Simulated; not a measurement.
# Equation of state of nickel, simple cubic

Theory: DFT, BLYP, plane waves (420 eV) with PAW, scalar-relativistic. The PAW files were generated under PBE, with cores re-solved for the functional.

The cell is scaled uniformly from the relaxed one, with fractional coordinates and shape fixed. Energies are extrapolated to zero smearing, pressures are those at the given smearing. Magnetic state: spin not included.

```json
{"V (Å³/atom)": "11.669", "E − E₀ (meV/atom)": "88.8", "P (GPa)": "21.46"}
{"V (Å³/atom)": "12.200", "E − E₀ (meV/atom)": "34.8", "P (GPa)": "12.53"}
{"V (Å³/atom)": "12.730", "E − E₀ (meV/atom)": "7.0", "P (GPa)": "5.49"}
{"V (Å³/atom)": "13.260", "E − E₀ (meV/atom)": "0.1", "P (GPa)": "-0.07"}
{"V (Å³/atom)": "13.791", "E − E₀ (meV/atom)": "9.5", "P (GPa)": "-4.45"}
{"V (Å³/atom)": "14.321", "E − E₀ (meV/atom)": "31.7", "P (GPa)": "-7.89"}
{"V (Å³/atom)": "14.852", "E − E₀ (meV/atom)": "64.1", "P (GPa)": "-10.59"}
```

Problem. Fit a third-order Birch-Murnaghan equation.

Solution. V₀ = 13.20 Å³/atom, B₀ = 125 GPa, B₀′ = 4.9.

Cost: 7 timed runs behind this (BLYP equation of state) took 0.7 to 1.1 s of wall time each (median 0.9 s), on 2 threads of Arm Neoverse V2. The hosts were shared, so the times are rough. The program was a development build.
